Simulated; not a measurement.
**Cu$_{3}$O: computed properties**

All numbers below come from DFT PBE, scalar-relativistic, plane waves, PAW.

Plane waves to 420 eV, a k mesh through Γ of 14×14×14 on the computed 4-atom cell and Gaussian smearing (0.10 eV); no spin polarisation.

The structure is relaxed at this level of theory with its symmetry kept, and needn't be the ground state of this composition.

```yaml
crystal:
  lattice:
    - [3.54433, 0.00000, 0.00000]
    - [0.00000, 3.54433, 0.00000]
    - [0.00000, 0.00000, 3.54433]
  atoms:
    - { symbol: Cu, position: [0.00000, 0.50000, 0.00000] }
    - { symbol: Cu, position: [0.50000, 0.00000, 0.00000] }
    - { symbol: Cu, position: [0.00000, 0.00000, 0.50000] }
    - { symbol: O, position: [0.50000, 0.50000, 0.50000] }
```

| Quantity | Value |
| --- | --- |
| Space group | Pm-3m (No. 221) |
| Volume per atom | 11.13 Å³ |
| Formation energy from the elements' standard states (uncorrected) | +0.256 eV/atom |
| Kohn–Sham band gap | none (metal) |
| Density of states at the Fermi level | 1.4 states/eV per cell |
| Orbital (Löwdin) character within 0.5 eV of the Fermi level | Cu 3d 37 %, O 2p 36 %, Cu 4s 19 %, unprojected 7 % |
| Bader charge by site (e) | Cu (3 in the cell) 0.30, O (1 in the cell) -0.90 |

A magnetic start lost its moments in a first run, so spin was left out; other magnetic orders weren't tried.

Another cell of Cu3O relaxed alike, in Pm-3m, lies 59 meV/atom lower, so this cell isn't the stable form at this level.

The cell was found from a structure generator's guess, not taken from experiment. Löwdin shares on free-atom orbitals overweight diffuse shells.

Wall times with 4 atoms in the input, where recorded: PBE single point (2 runs), 10 to 45 s each; PBE cell relaxation (2 runs), 28 to 54 s each. They ran on one thread of Arm Neoverse V2. Launch command: `dft run input.yaml --threads 1 --pin off --max-ram 2560MiB --backend cpu --events-out ev --progress --plain --runs-dir out`. The times give a sense of scale, and aren't a controlled comparison. The hosts were shared with other jobs. The program was a development build.
